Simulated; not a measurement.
Theory: DFT PBE, scalar-relativistic, plane waves, PAW. All cells share a 420 eV cutoff and Γ-centred k meshes spaced at most about 0.3 Å⁻¹ (about 0.25 or finer for metals, 2π included). No spin polarisation in the final relaxations.

All energies are static (0 K, no zero-point motion).

Compare these two cells of BaSbH5, each relaxed at this level.

1. Space group P4/mmm (No. 123), tetragonal, a = 3.805 Å, c = 6.088 Å. Ba is surrounded by 12 H at 2.69–2.72 Å, 4 Ba at 3.80 Å and 8 Sb at 4.06 Å; around Sb lie 8 H at 2.20 Å and 2 H at 3.04 Å; H on a site of symmetry 2mm has 2 Sb at 2.20 Å, 1 H at 2.21 Å, 6 H at 2.69–2.72 Å and 2 Ba at 2.72 Å; H on a site of symmetry 4/mmm has 4 Ba at 2.69 Å, 8 H at 2.72 Å and 2 Sb at 3.04 Å.

2. Space group P4/mmm (No. 123), tetragonal, a = 3.979 Å, c = 5.356 Å. Around Ba lie 10 H at 2.55–2.68 Å and 8 Sb at 3.88 Å; Sb has 8 H at 2.27 Å, 4 H at 2.81 Å and 8 Ba at 3.88 Å; around H on a site of symmetry 4/mmm lie 8 H at 2.27 Å, 2 Ba at 2.68 Å and 4 Sb at 2.81 Å; H on a site of symmetry 2mm has 3 H at 2.18–2.27 Å, 2 Sb at 2.27 Å, 2 Ba at 2.55 Å and 4 H at 2.81 Å.

**Question.** Which would you expect to be lower, and how large is the difference?

**Answer.** Cell 1 is lower, by 176 meV/atom. Cell 1 has space group P4/mmm (No. 123), 12.6 Å³/atom and no gap on its mesh; cell 2 has space group P4/mmm (No. 123), 12.1 Å³/atom and no gap. Counting H or Sb atoms around Ba (for each partner element, those within 1.25 times its shortest distance or 1.15 times the sum of covalent radii, where it is the nearest in units of that sum or under 1.3), cell 1 has Ba 20 and cell 2 has Ba 18. The lower one is the more open, so pressure narrows the difference. Even the lower one lies +0.11 eV/atom against the reference forms of the elements (uncorrected), a margin that errors in the energy of the gaseous reference can exceed. Both come from invented guesses.

These runs have no spin–orbit coupling, which can matter for Sb. With hydrogen, zero-point motion can shift such differences by 10 meV/atom or more. Cells relaxed within their symmetry can be saddle points.

Of two of the runs behind this (PBE cell relaxation; inputs of 7 atoms), the shorter took 98 s of wall time and the longer 1.8 min, on one thread of Arm Neoverse N1. Launch command: `dft run input.yaml --threads 1 --pin off --max-ram 2048MiB --backend cpu --events-out ev --progress --plain --runs-dir out`. The hosts were shared, and the program was a development build.
